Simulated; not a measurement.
A trial cell of Rb3Zn2, before relaxation:

```xyz
5
Lattice="5.4850 0.0000 0.0000 -2.7425 4.7501 0.0000 0.0000 0.0000 6.7891" Properties=species:S:1:pos:R:3 pbc="T T T"
Rb    3.0996    0.0000    3.3946
Rb   -1.5498    2.6843    3.3946
Rb    1.1927    2.0658    3.3946
Zn    0.0000    0.0000    0.0000
Zn    0.0000    0.0000    3.3946
```

Method: DFT PBE, scalar-relativistic, plane waves, PAW. Cutoff 420 eV, Gaussian smearing, Γ-centred meshes. Cell and atoms relax first on a coarse mesh, the cell is then made exact in the group found at 0.06 to 0.08 Å, and last on a converged mesh; the steps can't lower the symmetry of their start. No spin polarisation.

A guess keeps its type if space group and coordination stay and the shape of the cell changes little (axis ratios within about 15 %, angles within 6°); the volume may change.

Question: Does it keep its structure type, or change into something else?

Answer: It doesn't keep its type. The symmetry goes from P-62m (No. 189) to P6/mmm (No. 191). The volume per atom grows by 60.4 %, from 35.4 to 56.7 Å³. The shortest distance goes from 2.39 Å (Rb–Zn) to 2.40 Å (Zn–Zn). Counting neighbours within 15 % of an atom's shortest distance, the start has Rb 1, Zn 2/3 and the end Rb 6, Zn 2. In detail, at the end around Rb lie 2 Zn at 4.13 Å, 4 Rb at 4.13 Å, 4 Zn at 4.78 Å and 2 Rb at 4.80 Å; around Zn on its first site lie 2 Zn at 2.40 Å and 12 Rb at 4.78 Å; Zn on its second site is surrounded by 2 Zn at 2.40 Å and 6 Rb at 4.13 Å.

Space group P6/mmm (No. 191). a = 8.259 Å, b = 8.259 Å, c = 4.803 Å, α = 90.00°, β = 90.00°, γ = 120.00°
```tsv
atom	site	symmetry	x	y	z
Rb	3g	mmm	0.5000	0.0000	0.5000
Zn	1a	6/mmm	0.0000	0.0000	0.0000
Zn	1b	6/mmm	0.0000	0.0000	0.5000
```

The last run used a 6×6×6 mesh for its 5-atom cell and Gaussian smearing of 0.10 eV. Symmetry constrained the relaxation, so the result can be a saddle point. Another cell of the same search, in R-3c, lies 68 meV/atom lower, so this cell isn't the stable form at this level.

In counts of neighbours, a slash parts the counts of unlike sites.

Time and hardware: 4 of the runs behind this (PBE cell relaxation; inputs of 5 to 10 atoms) needed 64 s to 9 min of wall time each, on one thread of Arm Neoverse V1. Launch command: `dft run input.yaml --threads 1 --pin off --max-ram 2560MiB --backend cpu --events-out ev --progress --plain --runs-dir out`. The hosts were shared with other jobs. The program was a development build.
